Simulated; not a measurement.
# Gd3Y5Se8: frames of a relaxation, 3 Gd, 5 Y on the 8 sites of Gd, cell and atoms relaxed

Computed with a plane-wave PAW code (scalar-relativistic, PAW set soft_2): PBE, collinear spin, 420 eV cutoff, k-mesh 4×4×4.

Positions in Å and forces in eV/Å; free energies count from the last frame, each frame in a plane-wave basis chosen at its own cell.

```
16
Lattice="-5.802 -5.802 0.000 0.000 -5.802 5.802 -5.802 0.000 5.802" Properties=species:S:1:pos:R:3:forces:R:3 pbc="T T T" step=1 dE=0.084eV
Gd   -5.846   -5.765    2.912    0.403   -0.124   -0.025
Y    -2.889   -2.884    2.866   -0.114   -0.195    0.124
Y    -5.822   -8.696    5.838    0.085    0.001   -0.213
Gd   -2.871   -5.806    5.780   -0.301    0.004    0.107
Y    -8.671   -5.778    5.800   -0.316   -0.093   -0.036
Gd   -5.790   -2.914    5.826   -0.117    0.086   -0.208
Y    -8.704   -8.716    8.712    0.005   -0.088   -0.018
Y    -5.822   -5.806    8.713    0.235    0.037   -0.048
Se   -2.862   -0.031    2.882   -0.590    0.225    0.188
Se   -5.799   -2.868    2.890    0.003   -0.024    0.128
Se   -2.898   -2.882    5.808    0.066    0.023   -0.090
Se   -5.850   -5.798    5.795    0.383   -0.166    0.247
Se    0.000    0.005    0.023    0.266    0.085   -0.243
Se   -2.913   -2.915   -0.009   -0.060    0.046    0.003
Se   -0.018   -2.914    2.901    0.146    0.049    0.268
Se   -2.891   -5.821    2.902   -0.093    0.133   -0.182
```

```
16
Lattice="-5.799 -5.799 -0.009 0.007 -5.796 5.796 -5.796 0.006 5.795" Properties=species:S:1:pos:R:3:forces:R:3 pbc="T T T" step=4 dE=0.000eV
Gd   -5.801   -5.791    2.892    0.009   -0.005   -0.001
Y    -2.901   -2.894    2.895    0.003   -0.002    0.005
Y    -5.792   -8.693    5.791   -0.002    0.001   -0.001
Gd   -2.895   -5.794    5.794   -0.002    0.000    0.003
Y    -8.695   -5.788    5.786   -0.005   -0.003    0.002
Gd   -5.797   -2.893    5.793    0.000    0.003   -0.003
Y    -8.690   -8.694    8.691   -0.006    0.004   -0.005
Y    -5.790   -5.791    8.691   -0.004    0.003    0.001
Se   -2.914    0.003    2.912   -0.005    0.003    0.001
Se   -5.799   -2.878    2.879    0.001   -0.006    0.001
Se   -2.881   -2.877    5.798   -0.001    0.000   -0.005
Se   -5.812   -5.809    5.807    0.004   -0.001    0.003
Se    0.014    0.017   -0.015    0.004    0.002    0.000
Se   -2.915   -2.911   -0.002    0.000    0.000   -0.001
Se    0.001   -2.910    2.914    0.002   -0.001    0.002
Se   -2.883   -5.797    2.879    0.000    0.002   -0.002
```

Caveats: Gd without a U keeps its half-filled shell, but its 4f levels lie too near the Fermi level; open f or d shells may hold a state above the lowest.

The PBE cell relaxation behind this (16 atoms in its input) took 9.5 min (wall time) on 8 threads of Intel Xeon Platinum 8375C (Ice Lake), with a peak memory of 4.5 GiB. Command: `dft run input.yaml --threads 8 --pin off --max-ram 14336MiB --backend cpu --events-out ev --progress --plain --runs-dir out`. The host was shared, and the program was a development build.
